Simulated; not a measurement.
## Structure relaxation of Be3Sb

Method: DFT PBE, scalar-relativistic, plane waves, PAW. Cutoff 420 eV, Γ-centred k mesh, Gaussian smearing, no spin polarisation in the final step.

Be3Sb was placed on the AlF3 structure type (R-3c, No. 167), with Sb in place of Al, Be in place of F, at a guessed volume.

```
Be Sb
1.0
     2.66762    1.54015    4.48930
    -2.66762    1.54015    4.48930
     0.00000   -3.08031    4.48930
Be Sb
6 2
Direct
  0.17750 0.32250 0.75000
  0.75000 0.17750 0.32250
  0.32250 0.75000 0.17750
  0.82250 0.67750 0.25000
  0.25000 0.82250 0.67750
  0.67750 0.25000 0.82250
  0.50000 0.50000 0.50000
  0.00000 0.00000 0.00000
```

Steps on the 6×6×6 mesh (8 atoms). 12 of 17 steps are shown, and the free energy counts from the last. Trial steps that were taken back and renewals of the plane-wave basis can be among the rows.

```tsv
step	ΔF (meV/atom)	V (Å³/atom)	P (GPa)	largest force component (eV/Å)
1	2473.2	13.83	62.54	2.322
2	1769.9	15.93	34.11	1.884
4	865.2	19.26	2.86	1.442
5	651.6	19.50	-3.46	1.184
7	235.6	17.87	-7.76	0.650
8	154.1	16.32	-4.10	0.337
10	103.4	14.69	-0.05	0.360
11	66.0	14.23	-0.23	0.136
13	2.1	13.34	0.84	0.008
14	50.6	14.52	-6.03	0.602
16	0.8	13.41	0.13	0.007
17	0.0	13.41	0.23	0.008
```

A final relaxation ran on a 12×12×12 mesh. The relaxed crystal, R-3c (No. 167):

```
Be Sb
1.0
     2.97023    1.71486    3.51638
    -2.97023    1.71486    3.51638
     0.00000   -3.42973    3.51638
Be Sb
6 2
Direct
  0.96288 0.53712 0.75000
  0.75000 0.96288 0.53712
  0.53712 0.75000 0.96288
  0.03712 0.46288 0.25000
  0.25000 0.03712 0.46288
  0.46288 0.25000 0.03712
  0.50000 0.50000 0.50000
  0.00000 0.00000 0.00000
```

```yaml
Volume_per_atom: 13.43 Å³
Density: 4.60 g/cm³
Energy_over_the_elements: 0.56 eV/atom
Gap_on_the_12×12×12_mesh: 0 eV (a metal)
```

Formation energies are uncorrected and refer to the elements' standard structures at the same level.

The final run used a 12×12×12 mesh on its 8-atom cell and 0.10 eV smearing. The k mesh leaves about 4 meV/atom of noise in metals. Spin–orbit coupling is left out.

Symmetry constrained the relaxation, so the result can be a saddle point.

Cost: 3 runs of about 4.1 core-minutes in all, on Arm Neoverse V2 (shared hosts).